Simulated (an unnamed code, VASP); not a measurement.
Mn: VASP beside the unnamed code

The input INCAR:

```
  PREC = Accurate
  ENCUT = 600
  EDIFF = 1E-6
  ISMEAR = -1
  SIGMA = 0.1
  LREAL = False
  LASPH = True
  NELM = 80
  ALGO = Normal
  ISIF = 3
  LWAVE = False
  LCHARG = False
  GGA = B5
  ALDAX = 1.0
  AGGAX = 1.0
  AGGAC = 1.0
  ALDAC = 0.0
  IBRION = 2
  NSW = 80
  EDIFFG = -0.01
```

File KPOINTS:

```
Automatic mesh
0
Gamma
  13 13 13
```

POSCAR

```
Mn
1.0
    2.3324620846      0.0000000000      0.0000000000
    0.0000000000      2.3324620846      0.0000000000
    0.0000000000      0.0000000000      2.3324620846
Mn
1
Direct
    0.0000000000      0.0000000000      0.0000000000
```

Input for the unnamed code:

```yaml
crystal:
  lattice:
    - [2.3324620846, 0.0, 0.0]
    - [0.0, 2.3324620846, 0.0]
    - [0.0, 0.0, 2.3324620846]
  atoms:
    - { symbol: Mn, position: [0.0, 0.0, 0.0] }
hamiltonian:
  xc: blyp
  pseudopotentials:
    kind: paw
    paw:
      Mn: "pseudopotentials/Mn.paw"
basis:
  ecutwfc: 420
  fft_grid_basis: typed
kpoints:
  mp_grid: { grid: [13, 13, 13], shift: [0, 0, 0] }
magnetization:
  spin_polarized: false
scf:
  occupations: { method: fermi_dirac, width: 0.1 }
relax:
  max_steps: 60
  f_tol: 0.01
  cell: {}
```

The cell was built by a generator and needn't be a form met in nature.

Alike in both runs: task relaxation of cell and atoms; functional BLYP; k mesh 13 × 13 × 13; occupations fermi-dirac, width 0.1 eV; no spin polarisation.

```csv
,VASP,unnamed code
version,VASP 6.6.1,unnamed code
potentials or method,"VASP PAW PBE potentials, release 64 (Mn_pv)","plane waves (420 eV) with PAW, scalar-relativistic"
plane-wave cutoff (eV),600,420
valence electrons in the cell,13,15
```

```csv
,VASP,unnamed code,unnamed code less VASP
relaxed volume (Å³/atom),12.40,12.40,-0.001
relaxed cell length with the largest relative difference (Å),2.315,2.315,0.0000
energy change over the relaxation (meV/atom),-4,-4,-0.1
```

The two sets of potentials don't hold the same shells in valence.

Caveats: the PAW data sets were made with another functional, which shifts forces and pressure a little (VASP); the run has no spin polarisation. Spin polarisation is off, so any magnetic state and its effect on volume and gap are missing.

Run times:

- unnamed code: 2.6 s of wall time on 2 threads of an Intel Xeon Platinum 8259CL (Skylake/Cascade Lake).

Each time is that of a single run on a host shared with other jobs, which can slow it. The unnamed code's time covers its whole relaxation, of 5 steps. The unnamed code was a development build. These times show the scale of the cost.
